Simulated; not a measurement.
Below is a relaxed structure of GeCl₂. The cell was found from a structure generator's guess, not taken from experiment.

Theory: DFT PBE+D3(BJ), scalar-relativistic, plane waves, PAW. Cutoff 420 eV, Γ-centred mesh, Gaussian smearing, no spin polarisation.

```cif
data_structure
_symmetry_space_group_name_H-M 'P 1'
_symmetry_Int_Tables_number 1
_cell_length_a 3.9271
_cell_length_b 4.0169
_cell_length_c 23.5459
_cell_angle_alpha 85.617
_cell_angle_beta 85.481
_cell_angle_gamma 61.896
_cell_volume 326.29
loop_
_atom_site_label
_atom_site_type_symbol
_atom_site_fract_x
_atom_site_fract_y
_atom_site_fract_z
_atom_site_occupancy
Ge1 Ge 0.89049 0.80883 0.00013 1
Ge2 Ge 0.05439 0.95620 0.49991 1
Ge3 Ge 0.47040 0.00804 0.75000 1
Ge4 Ge 0.48693 0.36255 0.24995 1
Cl1 Cl 0.31789 0.07315 0.93735 1
Cl2 Cl 0.48205 0.22023 0.43713 1
Cl3 Cl 0.77383 0.48948 0.56270 1
Cl4 Cl 0.60975 0.34223 0.06292 1
Cl5 Cl 0.70959 0.43718 0.81279 1
Cl6 Cl 0.87295 0.58903 0.31273 1
Cl7 Cl 0.08414 0.78060 0.68722 1
Cl8 Cl 0.24760 0.93247 0.18715 1
```

The zero of energy is the elements' standard structures at the same level (Cl₂ as a molecule); no fitted shifts are applied.

Task: Find its symmetry and describe it.

Result: P1 (No. 1). Conventional cell: a = 3.927 Å, b = 4.017 Å, c = 23.546 Å, α = 85.6°, β = 85.5°, γ = 61.9°. Around Ge on its first site lie 2 Cl at 2.45–2.53 Å, 1 Cl at 2.68 Å and 3 Cl at 2.86–3.06 Å; around Ge on its second site lie 2 Cl at 2.45–2.53 Å, 1 Cl at 2.68 Å and 3 Cl at 2.86–3.06 Å; Ge on its third site is surrounded by 2 Cl at 2.45–2.53 Å, 1 Cl at 2.68 Å and 3 Cl at 2.86–3.06 Å; Cl on its first site is surrounded by 2 Ge at 2.53–2.68 Å and 1 Ge at 3.06 Å; 8 more sites not described.

Task: What is its formation energy per atom?

Result: −0.895 eV/atom. A negative formation energy is needed for stability but isn't enough: competing phases decide.

Task: Is it a metal?

Result: No, the gap on the 8×6×1 mesh is 2.52 eV.

The last run used an 8×6×1 mesh (in the run's order of axes) for its 12-atom cell and Gaussian smearing of 0.02 eV. Kohn–Sham gaps at this level usually fall short of measured ones. This cell was reached by moving the atoms of another relaxed cell at random and relaxing again, last within the group found; it had no such test of its own.

Wall times with 12 atoms in the input, where recorded: PBE+D3(BJ) single point, 10 s; PBE+D3(BJ) cell relaxation (2 runs), 1.7 to 2.3 min each. They ran on one thread of AMD EPYC 9R45 (Zen 5). Launch command: `dft run input.yaml --threads 1 --pin off --max-ram 2048MiB --backend cpu --events-out ev --progress --plain --runs-dir out`. This isn't a like-for-like benchmark. The hosts were shared, so the times are rough. The program was a development build.
